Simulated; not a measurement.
Method: DFT PBE, scalar-relativistic, plane waves, PAW. All cells share a 420 eV cutoff and Γ-centred k meshes spaced at most about 0.3 Å⁻¹ (about 0.25 or finer for metals, 2π included). No spin polarisation.

All energies are static (0 K, no zero-point motion).

Compare these two cells of Sn₂Sb₂Te, each relaxed at this level.

A.

```
Sn Sb Te
1.0
     4.33688    0.00000    0.00000
    -2.16844    3.75584    0.00000
     0.00000    0.00000    9.46871
Sn Sb Te
2 2 1
Direct
  0.33333 0.66667 0.60585
  0.66667 0.33333 0.39415
  0.33333 0.66667 0.20991
  0.66667 0.33333 0.79009
  0.00000 0.00000 0.00000
```

B.

```
Sn Sb Te
1.0
     0.00000    8.27603    3.14636
     3.06970    0.00000    3.14636
     3.06970    8.27603    0.00000
Sn Sb Te
2 2 1
Direct
  0.64150 0.44653 0.55347
  0.44653 0.64150 0.35850
  0.22074 0.22074 0.27926
  0.72074 0.72074 0.77926
  0.96048 0.96048 0.03952
```

Problem. Which would you expect to be lower, and how large is the difference?

Solution. B is lower, by 25 meV/atom. A has space group P-3m1 (No. 164), 30.8 Å³/atom and no gap on its mesh; B has space group Fmm2 (No. 42), 32.0 Å³/atom and no gap. Counting Sb or Te atoms around Sn (for each partner element, those within 1.25 times its shortest distance or 1.15 times the sum of covalent radii, where it is the nearest in units of that sum or under 1.3; a plus sign parts groups by distance over the sum of covalent radii), A has Sn 3+1 and B has Sn 7. The lower one is the more open, so pressure narrows the difference. In A, Sn is surrounded by 3 Sb at 3.05 Å, 3 Sn at 3.21 Å and 1 Sb at 3.75 Å; around Sb lie 3 Sn at 3.05 Å and 3 Te at 3.20 Å; Te is surrounded by 6 Sb at 3.20 Å. In B, around Sn lie 1 Te at 3.08 Å, 2 Sb at 3.16 Å, 1 Sn at 3.23 Å, 2 Te at 3.51 Å and 2 Sb at 3.59 Å; around Sb lie 4 Sb at 3.07–3.15 Å, 2 Sn at 3.16 Å and 2 Sn at 3.59 Å; around Te lie 2 Sn at 3.08 Å and 4 Sn at 3.51 Å. Both come from invented guesses.

The k mesh leaves some 4 meV/atom of noise in the energy of each metallic cell. Spin–orbit coupling, which can matter for Sb and Te, is left out. Cells relaxed within their symmetry can be saddle points.
